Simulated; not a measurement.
Level of theory: DFT PBE, scalar-relativistic, plane waves, PAW. Settings: cutoff 420 eV, Γ-centred meshes spaced at most about 0.3 Å⁻¹, and about 0.25 Å⁻¹ or finer for metals (2π included), Gaussian smearing. No spin polarisation.

Energies over the elements count from the elements' standard structures at the same level, with no fitted energy shifts.

These are static total energies at zero pressure. Only the structures computed here compete, so a lower one can exist. The reference form of C is held partly by dispersion forces, which this level lacks.

A search for Sc₃C gave 5 distinct relaxed structures. Coordination counts Sc atoms around C (those within 1.25 times the shortest such distance or 1.15 times the sum of covalent radii; a plus sign parts nearer from farther groups). Cells relaxed within their symmetry can be saddle points.

Q: Which structure of Sc₃C came out lowest?

A: The one with space group P-6m2 (No. 187), reached from: LiMg3 type (P-6m2). It has a = 3.309 Å, c = 8.195 Å, 19.4 Å³/atom, no gap on the mesh. Sc on a site of symmetry -6m2 is surrounded by 12 Sc at 3.31–3.38 Å; Sc on a site of symmetry 3m has 3 C at 2.32 Å, 1 Sc at 2.63 Å and 9 Sc at 3.31–3.38 Å; C is surrounded by 6 Sc at 2.32 Å. Its energy over the elements is −0.08 eV/atom. It lies below the elements, which doesn't yet make it stable against other compounds or structures. An observed structure of this formula, if there is one, may be missing.

```
Sc C
1.0
     3.30858    0.00000    0.00000
    -1.65429    2.86532    0.00000
     0.00000    0.00000    8.19544
Sc C
3 1
Direct
  0.66667 0.33333 0.00000
  0.00000 0.00000 0.66049
  0.00000 0.00000 0.33951
  0.66667 0.33333 0.50000
```

Q: How much higher is the I4/mmm structure with 16.9 Å³/atom and coordination C 4+8 (reached from: TiAl3 (D0_22) type (I4/mmm))?

A: 0.70 eV/atom. It has the TiAl3 (D0_22) type. It has no gap on its mesh.

Q: How much higher is the Fm-3m structure with 16.7 Å³/atom and coordination C 8+6 (reached from: AlNi3 type (Fm-3m))?

A: 1.06 eV/atom. It has the BiF3 (D0_3) type. It has no gap on its mesh.

Some types were kept out of the candidates beforehand, so the set may lack a known form.
